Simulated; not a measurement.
An input:

```yaml
crystal:
  lattice:
    - [3.000710373, 0.0, 0.0]
    - [-1.5003551865, 2.5986914124, 0.0]
    - [0.0, 0.0, 5.9261569577]
  atoms:
    - { symbol: Cd, position: [0.3333333333, 0.6666666667, 0.25] }
    - { symbol: Cd, position: [0.6666666667, 0.3333333333, 0.75] }
hamiltonian:
  xc: pbe
  pseudopotentials:
    kind: paw
    paw:
      Cd: "pseudopotentials/Cd.paw"
basis:
  ecutwfc: 420
  fft_grid_basis: typed
kpoints:
  mp_grid: { grid: [12, 12, 6], shift: [0, 0, 0] }
magnetization:
  spin_polarized: false
scf:
  occupations: { method: fermi_dirac, width: 0.1 }
  lower_state_search: "off"
output:
  stress: true
  write_density: true
  write_potential: true
  elf: true
  volumetric_format: npy
```

Output

```
Engine: dft, x86_64-unknown-linux-gnu
Pseudopotentials: kind: paw
Pseudopotential: Cd, paw, valence charge 20, recommended cutoff 420 eV (normal) 
Functional definition: PBE
  parameter kappa = 0.804
  parameter beta = 0.06672455060314922
  exchange = pbe_x(kappa = kappa, mu = beta*pi^2/3)
  correlation = pbe_c(beta = beta)
Crystal: 2 atoms, lattice volume = 46.212 Å³
Basis set: ecut = 420 eV, 859 PW (Γ)
Bands: 24, of which v1, the nominal top of the filled ones, is band 20 counted from 1 (19 counted from 0)
Symmetry: 24 space group operations
Space group: P63/mmc (ITA 194), of the structure as read, at distance tolerance 3.6e-5 Å
k-points: 76 of 864
Non-local potential: Cd, projectors of the file, l = 0: 3, l = 1: 2, l = 2: 2, l = 3: 1
PAW form: soft (Blöchl's): semilocal exchange-correlation on the pseudo side does not see the compensation charge
PAW one-centre angular grid: Cd, 590 points (default); XC on 64 Gauss nodes
Initial density: superposition of atomic densities (neutral atoms: chi_scale 0, normalization atom), corrected by the library's trained network
Initial wavefunctions: pseudopotential atomic-orbital guess
Functional: x = pbe(κ = 0.804, μ = 0.2195149727645171), c = pbe(β = 0.06672455060314922)
SCF iter   1: F=—  HF=-16508.923529 eV  |F-HF|=—  |Δ(HF+E_count)|=         —  Δρ=9.58e-4  dr2=5.31e-4  ethr=1.77e-3  ⟨swp⟩=5.5  Hψ=6980  notcnv=0
SCF iter   2: F=—  HF=-16508.924039 eV  |F-HF|=—  |Δ(HF+E_count)|=   5.11e-4  Δρ=6.50e-4  dr2=2.75e-4  ethr=1.33e-6  ⟨swp⟩=2.0  Hψ=3289  notcnv=0
SCF iter   3: F=—  HF=-16508.924021 eV  |F-HF|=—  |Δ(HF+E_count)|=   1.80e-5  Δρ=1.34e-4  dr2=1.42e-5  ethr=6.88e-7  ⟨swp⟩=1.9  Hψ=1978  notcnv=0
SCF iter   4: F=—  HF=-16508.924018 eV  |F-HF|=—  |Δ(HF+E_count)|=   3.37e-6  Δρ=4.15e-5  dr2=3.40e-7  ethr=3.55e-8  ⟨swp⟩=2.3  Hψ=2332  notcnv=0
iter 5 did not close the SCF: its close was put off for the readings that it lacked (scf_convergence_deferred on its scf_iter line)
SCF iter   5: F=-16508.924019 eV  HF=-16508.924019 eV  |F-HF|=5.41e-8  |Δ(HF+E_count)|=   6.46e-7  Δρ=1.54e-5  dr2=8.33e-8  ethr=8.50e-10  ⟨swp⟩=2.0  Hψ=3193  notcnv=0
SCF iter   6: F=-16508.924019 eV  HF=-16508.924019 eV  |F-HF|=8.66e-10  |Δ(HF+E_count)|=   1.21e-8  Δρ=3.05e-6  dr2=3.60e-9  ethr=2.08e-10  ⟨swp⟩=4.4  Hψ=9769  notcnv=0
SCF 1 converged in 6 iterations: F = -16508.924019 eV  dr2 = 3.60e-9
SCF converged after 6 iterations
Free energy (F): -16508.924019 eV
Harris-Foulkes:  -16508.924019 eV  (|F-HF|=8.66e-10)
Internal energy: -16508.909696 eV  (E = F + TS)
E sigma→0 (E₀):  -16508.916857 eV
Entropy (-TS):   -0.014322 eV (-7.161 meV/atom)
Fermi energy:    13.462210 eV
--- Per-component energies (eV) ---
  E_band       = -834.309400
  E_kinetic    = 1009.047115
  E_local      = -6131.927059  (includes V_loc(G=0)·N_el)
  E_nonlocal   = 64.073460
  E_hartree    = 2872.525785
  E_xc         = -354.003295
  E_vxc        = -443.994286  (∫ρ·V_xc dr)
  E_paw        = -8164.069437  (= ΣΔE_a)
  E_vpaw       = -1076.558369  (= ΣTr[D̂ρ^β])
  E_aug_tail   = 0.000027  (compensation charges beyond the density's cutoff)
  E_ewald      = -5804.556292
  E_smearing   = -0.014322  (= −TS)
  E_closure    = -0.000000  (closes the sum)
  Σ components = -16508.924019   (vs F -16508.924019, Δ=0.00e0)
--- Stress (GPa, compression-positive) ---
       -0.002723      -0.000000       0.000000
       -0.000000      -0.002723       0.000000
        0.000000       0.000000      -0.021585
  P = ⅓ Tr σ = -0.0090 GPa (-0.090 kbar)
--- Band table (eV; the first three rows and the last of 76) ---
  k-point 0: bands = ["-89.5530", "-89.5525", "-50.6093", "-50.5985", "-50.5773", "-50.5773", "-50.5763", "-50.5763", "3.7728", "3.9467", "4.3317", "4.3317", "4.3657", "4.3657", "4.8636", "4.8636", "5.0331", "5.0331", "5.0799", "9.9428", "10.5966", "22.3412", "26.6092", "27.3380"]
  k-point 1: bands = ["-89.5530", "-89.5525", "-50.6086", "-50.5993", "-50.5773", "-50.5773", "-50.5764", "-50.5764", "3.7845", "3.9353", "4.3319", "4.3319", "4.3617", "4.3617", "4.8770", "4.8770", "5.0236", "5.0236", "5.2271", "8.6858", "12.0989", "20.9851", "27.3461", "28.0362"]
  k-point 2: bands = ["-89.5529", "-89.5526", "-50.6066", "-50.6013", "-50.5771", "-50.5771", "-50.5766", "-50.5766", "3.8164", "3.9037", "4.3343", "4.3343", "4.3518", "4.3518", "4.9120", "4.9120", "4.9963", "4.9963", "5.6680", "7.4104", "14.1054", "18.6663", "27.4151", "27.8812"]
  k-point 75: bands = ["-89.5487", "-89.5487", "-50.6108", "-50.6108", "-50.6103", "-50.6103", "-50.5979", "-50.5979", "4.2456", "4.2456", "4.3691", "4.3691", "4.5306", "4.5306", "4.6047", "4.6047", "4.9868", "4.9868", "14.7041", "14.7041", "14.9703", "14.9703", "15.3640", "15.3640"]
```

Command:

```sh
dft run input.yaml --threads 1 --pin off --max-ram 3584MiB --backend cpu --events-out ev --progress --plain --runs-dir out
```

On 1 thread of Intel(R) Xeon(R) Platinum 8259CL CPU @ 2.50GHz (Skylake/Cascade Lake) (shared host) this took about 5.7 s of wall time and 5.7 s of CPU time.
